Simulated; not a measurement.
Ca₃P₂ (P-3m1) at 3 levels of theory

One geometry, relaxed with PBE; plane waves with PAW potentials, scalar-relativistic. No spin polarisation. Gaps are the least over mesh and band path; pressure is positive in compression, and isn't given for hybrids.

Space group P-3m1 (No. 164). a = 4.675 Å, b = 4.675 Å, c = 7.038 Å, α = 90.00°, β = 90.00°, γ = 120.00°
```
atom  site  symmetry       x       y       z
  Ca    2d       3m. 0.3333  0.6667  0.6600
  Ca    1a      -3m. 0.0000  0.0000  0.0000
   P    2d       3m. 0.6667  0.3333  0.7705
```

```json
{"level": "PBE", "cutoff (eV)": "420", "k mesh": "6×6×4", "gap (eV)": "1.39", "pressure (GPa)": "0.0"}
{"level": "r2SCAN", "cutoff (eV)": "500", "k mesh": "6×6×4", "gap (eV)": "1.68", "pressure (GPa)": "-0.3"}
{"level": "HSE06", "cutoff (eV)": "420", "k mesh": "6×6×4", "gap (eV)": "2.06", "pressure (GPa)": "-"}
```

The structure comes from a proposed guess; another structure or a mixture of phases may lie lower.

Time and hardware: 5 of the runs behind this (inputs of 5 atoms) needed 5.4 s to 14 min of wall time each (median 37 s), on one thread of Intel Xeon 6975P-C (Granite Rapids). The hosts were shared, and the program was a development build.
